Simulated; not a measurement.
A trial cell of Hf₄Cl₃, before relaxation:

```yaml
crystal:
  lattice:
    - [3.32000, 0.00000, 0.00000]
    - [-1.66000, 2.87520, 0.00000]
    - [0.00000, 0.00000, 32.00000]
  atoms:
    - { symbol: Hf, position: [0.66667, 0.33333, 0.11700] }
    - { symbol: Hf, position: [0.33333, 0.66667, 0.88300] }
    - { symbol: Hf, position: [0.33333, 0.66667, 0.03900] }
    - { symbol: Hf, position: [0.66667, 0.33333, 0.96100] }
    - { symbol: Hf, position: [0.33333, 0.66667, 0.68000] }
    - { symbol: Hf, position: [0.00000, 0.00000, 0.60200] }
    - { symbol: Hf, position: [0.66667, 0.33333, 0.32000] }
    - { symbol: Hf, position: [0.00000, 0.00000, 0.39800] }
    - { symbol: Cl, position: [0.00000, 0.00000, 0.17200] }
    - { symbol: Cl, position: [0.00000, 0.00000, 0.82800] }
    - { symbol: Cl, position: [0.66667, 0.33333, 0.73400] }
    - { symbol: Cl, position: [0.66667, 0.33333, 0.54700] }
    - { symbol: Cl, position: [0.33333, 0.66667, 0.26600] }
    - { symbol: Cl, position: [0.33333, 0.66667, 0.45300] }
```

All numbers below come from DFT PBE, scalar-relativistic, plane waves, PAW. Cutoff 420 eV, Gaussian smearing, Γ-centred meshes. Cell and atoms relax first on a coarse mesh, the cell is then made exact in the group found at 0.06 to 0.08 Å, and last on a converged mesh; the steps can't lower the symmetry of their start. No spin polarisation.

A guess keeps its type if space group and coordination stay and the shape of the cell changes little (axis ratios within about 15 %, angles within 6°); the volume may change.

Question: Does it keep its structure type, or change into something else?

Answer: It keeps its type. The symmetry stays P-3m1 (No. 164). The volume per atom grows by 11.9 %, from 21.8 to 24.4 Å³. The shortest distance goes from 2.58 Å (Hf–Cl) to 2.62 Å (Hf–Cl). The ratio c/a of the conventional cell changes by a factor of 1.08. Counting neighbours within 15 % of an atom's shortest distance, the start has Cl 3, Hf 3/12 and the end Cl 3, Hf 3/12.

The last run used a 12×12×1 mesh (in the run's order of axes) for its 14-atom cell and Gaussian smearing of 0.10 eV. Weakly bound directions are ill-defined at this level, which has no dispersion term. These runs have no spin–orbit coupling, which can matter for Hf. A later test with randomly moved atoms came back to the same energy, though modes that don't fit the test's cell weren't probed.

In counts of neighbours, a slash parts the counts of unlike sites.

Of two of the runs behind this (PBE cell relaxation; inputs of 14 atoms), the shorter took 5 min of wall time and the longer 11 min, on one thread of Intel Xeon at 2.7 GHz. Launch command: `dft run input.yaml --threads 1 --pin off --max-ram 2560MiB --backend cpu --events-out ev --progress --plain --runs-dir out`. The hosts were shared, so the times are rough. The program was a development build.
